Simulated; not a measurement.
Theory: DFT PBE, scalar-relativistic, plane waves, PAW. All cells share a 420 eV cutoff and Γ-centred k meshes spaced at most about 0.3 Å⁻¹ (about 0.25 or finer for metals, 2π included). No spin polarisation.

These are static total energies at zero pressure.

Compare these two cells of Ta2AlN3, each relaxed at this level.

A.

```
CELL_PARAMETERS angstrom
5.11442 0.00000 0.00000
-2.55721 4.42922 0.00000
0.00000 0.00000 2.94432
ATOMIC_POSITIONS crystal
Ta 0.33333 0.66667 0.50000
Ta 0.66667 0.33333 0.50000
Al 0.00000 0.00000 0.00000
N 0.36760 0.00000 0.00000
N 0.63240 0.63240 0.00000
N 0.00000 0.36760 0.00000
```

B.

```
CELL_PARAMETERS angstrom
2.94098 0.00000 0.00000
-1.47049 2.54696 0.00000
0.00000 0.00000 8.05171
ATOMIC_POSITIONS crystal
Ta 0.33333 0.66667 0.67376
Ta 0.66667 0.33333 0.32624
Al 0.00000 0.00000 0.00000
N 0.00000 0.00000 0.50000
N 0.33333 0.66667 0.14099
N 0.66667 0.33333 0.85901
```

Problem. Which form is favoured at zero pressure, and by what margin per atom?

Solution. B is lower, by 18 meV/atom. A has space group P-62m (No. 189), 11.1 Å³/atom and no gap on its mesh; B has Ta and Al ordered on rock salt sites, space group P-3m1 (No. 164), 10.1 Å³/atom and no gap. Counting N atoms around Al and Ta (those within 1.25 times the shortest such distance or 1.15 times the sum of covalent radii), A has Ta 6, Al 3 and B has Ta 6, Al 6. The denser one is the lower, and pressure would at first widen the difference. Both come from invented guesses. Shaken at random and relaxed again, B falls into a cell with Ta and Al ordered on rock salt sites, space group P2_1/m (No. 11), 19 meV/atom lower, so it is a saddle point or a shallow minimum. The lowest form computed isn't among them: it has Ta and Al ordered on tungsten carbide sites, space group P-6m2 (No. 187), 10.4 Å³/atom and lies 21 meV/atom below the best shown.

For metals, differences of a few meV/atom aren't resolved. These runs have no spin–orbit coupling, which can matter for Ta. Cells without such a test can be saddle points. Some structure types and database cells were kept out of the candidates from the start, so a known form may be missing.
